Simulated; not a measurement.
Structures of Be3Bi: which is lowest?

Plane-wave DFT with scalar-relativistic PAW potentials, cutoff 420 eV, Γ-centred meshes chosen by cell and gap, Gaussian smearing with energies taken to zero width. Every cell was relaxed (cell and atoms) in a run of its own, within the symmetry of its start. Functional: PBE.

Relaxed structures (starts from databases or built by putting these elements on another compound's sites):
A. P6_3/m, 8 atoms in the computed cell, a = 6.254 Å, c = 3.579 Å; sites (symmetry × multiplicity) Be m.. × 6, Bi -6.. × 2; start: built
B. Fm-3m, 4 atoms in the computed cell, a = 6.264 Å; sites (symmetry × multiplicity) Be -43m × 8 + m-3m × 4, Bi m-3m × 4; start: built
C. Pm-3n, 8 atoms in the computed cell, a = 4.957 Å; sites (symmetry × multiplicity) Be -4m.2 × 6, Bi m-3. × 2; start: built

Rank them by energy. Could pressure change the order?

| structure | group | E − E(lowest) (meV/atom) | V (Å³/atom) | gap on mesh (eV) |
| --- | --- | --- | --- | --- |
| A | P6_3/m | 0.0 | 15.15 | 0.00 |
| C | Pm-3n | 430 | 15.22 | 0.00 |
| B | Fm-3m | 496 | 15.36 | 0.00 |

A is lowest, 430 meV/atom under C. The lowest is also the densest of these, so pressure wouldn't bring one of the others in at first order. Other structures may lie lower than all of these, and vibrations aren't counted.

Spin-orbit coupling is left out, which matters for the bands of heavy elements. For Tl, Pb and Bi spin-orbit coupling shifts energies too.

Run times: 3 timed runs behind this (PBE cell relaxation; inputs of 4 to 8 atoms) needed 43 to 72 s of wall time each, on one thread of Intel Xeon Platinum 8259CL (Skylake/Cascade Lake). Launch command: `dft run input.yaml --threads 1 --pin off --max-ram 2560MiB --backend cpu --events-out ev --progress --plain --runs-dir out`. The hosts were shared with other jobs. The program was a development build.
